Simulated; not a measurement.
Method: DFT PBE, scalar-relativistic, plane waves, PAW. The screen uses 420 eV, coarse Γ-centred meshes (up to 0.6 Å⁻¹ on the start cell), Gaussian smearing of 0.2 eV, tolerances of 0.08 eV/Å and 0.8 GPa and 16 steps at most, with the symmetry of each start kept. No spin polarisation. Energies are free energies per atom, good to about 0.1 eV/atom between metallic cells, end volumes are rough, and groups of ends are read at 0.1 Å.

Two trial cells of Sn3GeP, not yet relaxed:

A.

```cif
data_structure
_symmetry_space_group_name_H-M 'Pm-3m'
_symmetry_Int_Tables_number 221
_cell_length_a 4.9000
_cell_length_b 4.9000
_cell_length_c 4.9000
_cell_angle_alpha 90.000
_cell_angle_beta 90.000
_cell_angle_gamma 90.000
_cell_volume 117.65
loop_
_atom_site_label
_atom_site_type_symbol
_atom_site_symmetry_multiplicity
_atom_site_Wyckoff_symbol
_atom_site_fract_x
_atom_site_fract_y
_atom_site_fract_z
_atom_site_occupancy
Sn1 Sn 3 c 0.50000 0.00000 0.50000 1
Ge1 Ge 1 a 0.00000 0.00000 0.00000 1
P1 P 1 b 0.50000 0.50000 0.50000 1
```

B.

```cif
data_structure
_symmetry_space_group_name_H-M 'Cmmm'
_symmetry_Int_Tables_number 65
_cell_length_a 6.6894
_cell_length_b 7.0274
_cell_length_c 6.0284
_cell_angle_alpha 90.000
_cell_angle_beta 90.000
_cell_angle_gamma 90.000
_cell_volume 283.39
loop_
_atom_site_label
_atom_site_type_symbol
_atom_site_symmetry_multiplicity
_atom_site_Wyckoff_symbol
_atom_site_fract_x
_atom_site_fract_y
_atom_site_fract_z
_atom_site_occupancy
Sn1 Sn 4 g 0.31789 0.00000 0.00000 1
Sn2 Sn 2 d 0.00000 0.00000 0.50000 1
Ge1 Ge 2 c 0.50000 0.00000 0.50000 1
P1 P 2 a 0.00000 0.00000 0.00000 1
```

Question: Compare their energies before and after the relaxation.

Answer: As given, A is lower by 0.32 eV/atom. Relaxed, B is lower by 0.28 eV/atom, so the order turns round. A goes from Pm-3m at 23.5 Å³/atom to Pm-3m at 29.7 Å³/atom and gains 0.23 eV/atom. B goes from Cmmm at 28.3 Å³/atom to Cmmm at 26.4 Å³/atom and gains 0.83 eV/atom. The closest pair in A goes from Sn–P at 2.45 Å to Sn–P at 2.65 Å. The closest pair in B goes from Sn–P at 2.13 Å to Sn–P at 2.70 Å. At the end: counting Ge or Sn atoms around P (for each partner element, those within 1.25 times its shortest distance or 1.15 times the sum of covalent radii, where it is the nearest in units of that sum or under 1.3; a plus sign parts groups by distance over the sum of covalent radii), A has P 6 and B has P 4+4. The lowest end among all the guesses of this search lies 0.22 eV/atom under the better of the two.

Timing: of two of the runs behind this (PBE cell relaxation; inputs of 5 atoms), the shorter needed 6 s of wall time and the longer 31 s, on one thread of Intel Xeon 6975P-C (Granite Rapids). Launch command: `dft run input.yaml --threads 1 --pin off --max-ram 2560MiB --backend cpu --events-out ev --progress --plain --runs-dir out`. The hosts were shared with other jobs. The program was a development build.
